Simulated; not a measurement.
**HfSnSe₄ (P-3m1) at 4 levels of theory**

One geometry, relaxed with PBE; plane waves with PAW potentials, scalar-relativistic unless the row names spin-orbit coupling. No spin polarisation but for the spin–orbit row. Gaps are the least over mesh and band path; pressure is positive in compression, and isn't given for hybrids.

```
Hf Sn Se
1.0
     3.82148    0.00000    0.00000
    -1.91074    3.30950    0.00000
     0.00000    0.00000   14.10517
Hf Sn Se
1 1 4
Direct
  0.00000 0.00000 0.00000
  0.00000 0.00000 0.50000
  0.66667 0.33333 0.38584
  0.66667 0.33333 0.88981
  0.33333 0.66667 0.11019
  0.33333 0.66667 0.61416
```

```
level  cutoff (eV)   k mesh  gap (eV)  pressure (GPa)
  PBE          420  12×12×4      0.46             0.0
```

**Question.** What comes out on the same cell with HSE06, PBE with spin-orbit coupling, PBEsol?

**Answer.**
```
                       level  cutoff (eV)   k mesh  gap (eV)  pressure (GPa)
                       HSE06          420    6×6×2      1.13               -
PBE with spin-orbit coupling          420  12×12×4      0.30             0.0
                      PBEsol          420  12×12×4      0.39            -2.4
```

Spin-orbit coupling matters for the bands of heavy elements and enters only rows that name it. The cell holds layers, chains or molecules and no dispersion correction was added, so their binding is poorly described.

The structure comes from a generated guess; another structure or a mixture of phases may lie lower.

Wall-clock times with 6 atoms in the input, where recorded: PBE single point, 1.9 min; PBEsol single point, 1.9 min; PBE cell relaxation, 2.6 min; PBE single point with spin-orbit coupling, 7 min; HSE06 single point, 26 min. They ran on one thread of AMD EPYC 9R45 (Zen 5). The times give a sense of scale, and aren't a controlled comparison. The hosts were shared with other jobs. The program was a development build.
